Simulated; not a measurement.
Method: DFT PBE, scalar-relativistic, plane waves, PAW. All cells share a 420 eV cutoff and Γ-centred k meshes spaced about 0.3 Å⁻¹ or finer (0.25 for metals, 2π included). No spin polarisation.

A search over trial structures of La2N3O gave this relaxed cell.

```cif
data_structure
_symmetry_space_group_name_H-M 'P 1'
_symmetry_Int_Tables_number 1
_cell_length_a 4.0889
_cell_length_b 4.4456
_cell_length_c 7.3626
_cell_angle_alpha 106.915
_cell_angle_beta 101.127
_cell_angle_gamma 90.011
_cell_volume 125.41
loop_
_atom_site_label
_atom_site_type_symbol
_atom_site_fract_x
_atom_site_fract_y
_atom_site_fract_z
_atom_site_occupancy
La1 La 0.97299 0.13550 0.83964 1
La2 La 0.35909 0.48491 0.52829 1
N1 N 0.53654 0.28758 0.13655 1
N2 N 0.79638 0.34175 0.24289 1
N3 N 0.40415 0.04670 0.65578 1
O1 O 0.93085 0.57856 0.72186 1
```

Question: Does it survive phonon and random-displacement tests?

Answer: As far as tested, yes. The phonons at Γ show no imaginary mode. (Phonon run: 8×8×6 k mesh, Gaussian smearing of 0.10 eV.) After random moves of the atoms it relaxes back. Other q points weren't tested. The optical modes at Γ run from 67 to 1858 cm⁻¹. Around La on its first site lie 2 O at 2.37 Å, 2 N at 2.39–2.42 Å, 1 N at 2.78 Å and 2 N at 3.01–3.07 Å; La on its second site has 2 N at 2.39 Å, 2 O at 2.43–2.46 Å, 1 N at 2.73 Å and 2 N at 2.95–2.99 Å; N on its first site is surrounded by 1 N at 1.17 Å, 1 La at 2.78 Å and 2 La at 2.99–3.01 Å; O has 4 La at 2.37–2.46 Å; 2 more sites not described.

An odd number of electrons in the primitive cell allows no gap without spin; a larger cell or a magnetic state could open one. Phonons of metals hang on the k mesh and the smearing.

Wall-clock times, where recorded: PBE phonon run, 9.7 min on 3 threads; PBE cell relaxation (6 atoms), 16 min on one thread. They ran on Arm Neoverse V1. Launch command of the longer: `dft run input.yaml --threads 1 --pin off --max-ram 2560MiB --backend cpu --events-out ev --progress --plain --runs-dir out`. This isn't a like-for-like benchmark. The hosts were shared with other jobs. The program was a development build.
